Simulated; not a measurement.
# Surface calculation: diamond Ge (111), 6 layers

The slab is cut from the diamond crystal, the stable phase, as relaxed on PAW files (22.84 Å³/atom), with 16 Å of vacuum and a dipole correction:

```
Ge
1.0
     4.01228    0.00000    0.00000
    -2.00614    3.47474    0.00000
     0.00000    0.00000   23.37100
Ge
6
Cartesian
  0.0000 0.0000 8.0000
  0.0000 2.3165 8.8190
  0.0000 2.3165 11.2760
  2.0061 1.1582 12.0950
  2.0061 1.1582 14.5520
  0.0000 0.0000 15.3710
```

All numbers are r²SCAN results (scalar-relativistic) from the program, with a Γ-centred 9×9×1 k mesh, Fermi–Dirac smearing of 0.02 eV, no spin polarisation. Methods: LAPW: all electrons, basis error target 1 meV/atom; PAW: frozen-core files, cutoff 500 eV.

The bulk energy comes from a cell in the slab's orientation on a 9×9×3 mesh. The surface energy is (E(slab) − N·E(bulk))/2A at zero smearing, the mean of both faces; thin slabs carry quantum-size effects.

The PAW files were made under PBE. Real surfaces of this kind reconstruct, which a 1×1 cell forbids.

Task: As cut, the LAPW slab lies 2.156 eV above 6 atoms of bulk. What surface energy is that?

Result: Over two faces of 13.94 Å² it is 77.3 meV/Å², and times 16.02 J/m² per eV/Å² that gives γ = 1.239 J/m².

| method | γ as cut (J/m²) | γ relaxed (J/m²) | Φ as cut (eV) |
| --- | --- | --- | --- |
| LAPW | 1.239 | ? | ? |

Task: Give the missing entry: row "LAPW", column "Φ as cut (eV)".

Result: 4.85.

Task: Give the missing entry: row "LAPW", column "γ relaxed (J/m²)".

Result: 1.213.

Task: How do the spacings between the planes relax?

Result: From the bottom face up: d12 -6.8 % of 0.819 Å, d23 +4.0 % of 2.457 Å, d34 -2.5 % of 0.819 Å, d45 +4.0 % of 2.457 Å, d56 -6.8 % of 0.819 Å.

Task: Where do the band edges lie?

Result: On the k mesh: gap 0.03 eV, valence top 4.82 eV below the vacuum level.

Task: A field of 0.5 V/Å is applied along the normal, atoms held. What follows?

Result: LAPW finds an induced dipole of 0.4033 e·Å a cell (PAW 0.4030), that is 10.47 Å for 4πα over the area, against 7.44 Å between the outer atoms.

Task: A 2p core hole is made on one atom of each kind in every 1×1 cell (PAW hole dataset, neutral cell, valence without spin). What does it cost by layer?

Result: layer 1 1229.45 eV, layer 2 1229.97 eV, layer 3 1230.12 eV. Shifts between layers mean more than the absolute values, and a whole layer of holes screens otherwise than one hole.

Time and hardware: 9 timed runs behind this (inputs of 6 atoms) needed 12 s to 5.1 min of wall time each (median 1.9 min), on 2 threads of Arm Neoverse V2. Launch command: `dft run input.yaml --threads 2 --pin off --max-ram 4096MiB --backend cpu --events-out ev --progress --plain --runs-dir out`. The hosts were shared, so the times are rough. The program was a development build.
